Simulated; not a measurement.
Level of theory: DFT PBE, scalar-relativistic, plane waves, PAW. All cells share a 420 eV cutoff and Γ-centred k meshes spaced at most about 0.3 Å⁻¹ (about 0.25 or finer for metals, 2π included). No spin polarisation in the final relaxations.

Each of these unrelaxed guesses is relaxed in cell and atoms within its symmetry. A guess keeps its type if space group and coordination stay and the shape of the cell changes little (axis ratios within about 15 %, angles within 6°); the volume may change.

1. MgCdSe

```
Mg Cd Se
1.0
     2.15217   -4.04790    0.00000
     2.15217    4.04790    0.00000
     0.00000    0.00000    4.48323
Mg Cd Se
1 1 1
Direct
  0.00000 0.00000 0.00000
  0.00000 0.00000 0.50000
  0.50000 0.50000 0.00000
```

2. MgCd2Te3

```
Mg Cd Te
1.0
     4.30032    0.00000    0.00000
    -2.15016    3.72418    0.00000
     0.00000    0.00000   10.53358
Mg Cd Te
1 2 3
Direct
  0.66667 0.33333 0.33333
  0.00000 0.00000 0.00000
  0.33333 0.66667 0.66667
  0.00000 0.00000 0.75000
  0.33333 0.66667 0.41667
  0.66667 0.33333 0.08333
```

3. SiSnTeSe3

```
Si Sn Te Se
1.0
     4.89550    0.00000    0.00000
     0.00000    4.89550    0.00000
     0.00000    0.00000    8.25569
Si Sn Te Se
1 1 1 3
Cartesian
  2.4478 2.4478 4.1278
  0.0000 0.0000 4.1278
  2.4478 2.4478 0.0000
  2.4478 2.4478 2.0412
  2.4478 2.4478 6.2145
  0.0000 0.0000 0.0000
```

4. Ti2GeSe (collinear spin from parallel moments)

```
Ti Ge Se
1.0
     2.92184    0.00000    0.00000
     0.00000    2.92184    0.00000
     0.00000    0.00000    9.37853
Ti Ge Se
2 1 1
Direct
  0.00000 0.00000 0.49868
  0.50000 0.50000 0.74720
  0.50000 0.50000 0.25241
  0.00000 0.00000 0.00172
```

Problem. Which keep their type?

Solution. Guess 2 keeps its type.

```tsv
guess	kept	start group	end group	V start (Å³/atom)	V end	b/a and c/a, end over start	nearest neighbours start	nearest neighbours end
1	no	Cmmm	P4/mmm	26.0	29.6	-	Cd 2, Mg 4, Se 2	Cd 2, Mg 4, Se 4
2	yes	P3m1	P3m1	28.1	35.6	1.00, 1.00	Cd 4, Mg 4, Te 4	Cd 4, Mg 4, Te 4
3	no	P4/mmm	P4/mmm	33.0	29.4	1.00, 1.63	Se 2/4, Si 2, Sn 4, Te 2	Se 1/4, Si 2, Sn 4, Te 6
4	no	P4mm	P4mm	20.0	17.6	1.00, 0.46	Ge 12, Se 12, Ti 12	Ge 6, Se 6, Ti 6
```

Neighbours count within 15 % of an atom's shortest distance; end groups are read at 0.02 Å (0.05 Å in metals).

These runs have no spin–orbit coupling, which can matter for Te. Cells relaxed within their symmetry can be saddle points.

In counts of neighbours, a slash parts the counts of unlike sites.

Cost: 4 of the runs behind this (PBE cell relaxation; inputs of 3 to 6 atoms) needed 63 s to 4.7 min of wall time each, on one thread of Arm Neoverse V1. Launch command: `dft run input.yaml --threads 1 --pin off --max-ram 2560MiB --backend cpu --events-out ev --progress --plain --runs-dir out`. The hosts were shared with other jobs. The program was a development build.
